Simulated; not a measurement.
Two free-standing sheets computed with a PAW code: LiF (honeycomb monolayer, relaxed with r2SCAN, a = 3.086 Å); WGe2N4 (MoSi2N4-type monolayer, relaxed with r2SCAN, a = 2.998 Å). These are one-electron levels of isolated sheets against the vacuum level; interface dipoles and quasiparticle corrections are left out. The cells were built from prototypes, so some may not be known phases; spin polarisation is off.

```json
{"level": "r2SCAN", "LiF valence top (eV)": "-8.36", "LiF conduction bottom (eV)": "-0.65", "WGe2N4 valence top (eV)": "-5.31", "WGe2N4 conduction bottom (eV)": "-3.91"}
{"level": "HSE06", "LiF valence top (eV)": "-9.46", "LiF conduction bottom (eV)": "-0.81", "WGe2N4 valence top (eV)": "-5.55", "WGe2N4 conduction bottom (eV)": "-3.82"}
{"level": "PBE0", "LiF valence top (eV)": "-9.87", "LiF conduction bottom (eV)": "-0.54", "WGe2N4 valence top (eV)": "-5.89", "WGe2N4 conduction bottom (eV)": "-3.50"}
```

(1) Work out the band offsets of the pair with HSE06.

(2) Which type of alignment is that, and where do carriers collect?

(3) What is the lattice mismatch?

(4) Do the edges of LiF straddle the water redox levels at pH 0, −4.44 and −5.67 eV?

Results:

(1) Valence offset: -5.55 − (-9.46) = 3.91 eV, with WGe2N4 on top. Conduction offset: |-0.81 − (-3.82)| = 3.01 eV, with WGe2N4 lower.

(2) Type I: both edges of WGe2N4 lie inside the gap of LiF, so electrons and holes collect in WGe2N4. All levels in the table give this type.

(3) (2.998 − 3.086)/3.086 = -2.9 %, so a stack forms a moiré pattern or strains both layers.

(4) The conduction bottom, -0.81 eV, lies 3.63 eV above H⁺/H₂, and the valence top, -9.46 eV, 3.79 eV below O₂/H₂O: yes, before overpotentials and solvation.

No spin-orbit coupling is included; it can move band edges with weight on the heavy atoms by tenths of an eV.

Where an edge lies off the special points, it is a point of the mesh or the k point where a search put PBE's edge or least direct gap, reused for the other functionals, whose own edges may lie a little apart.

The meshes of the hybrids are coarse, so their gaps aren't converged to the digits shown.

For some runs the program warns that the potential is rough where the density is thin, which bears on empty states near the vacuum.

Run times: 12 timed runs behind this (inputs of 2 to 7 atoms) took 2.5 s to 2.1 min of wall time each (median 19 s), on 2 to 4 threads of AMD EPYC 7R13 (Zen 3) or Arm Neoverse V2, plus one NVIDIA H100 GPU for 4 of the runs. Of these: PBE band structure (2 runs), 2.5 to 12 s each on 2 to 4 threads; PBE relaxation (2 runs), 20 to 48 s each on 2 to 4 threads, plus one NVIDIA H100 GPU for one of the runs; r2SCAN relaxation (2 runs), 7.5 to 63 s each on 2 to 4 threads, plus one NVIDIA H100 GPU for one of the runs; PBE0 single point (2 runs), 21 s to 2 min each on 2 to 4 threads, plus one NVIDIA H100 GPU for one of the runs. The times give a sense of scale, and aren't a controlled comparison. The hosts were shared, and the program was a development build.
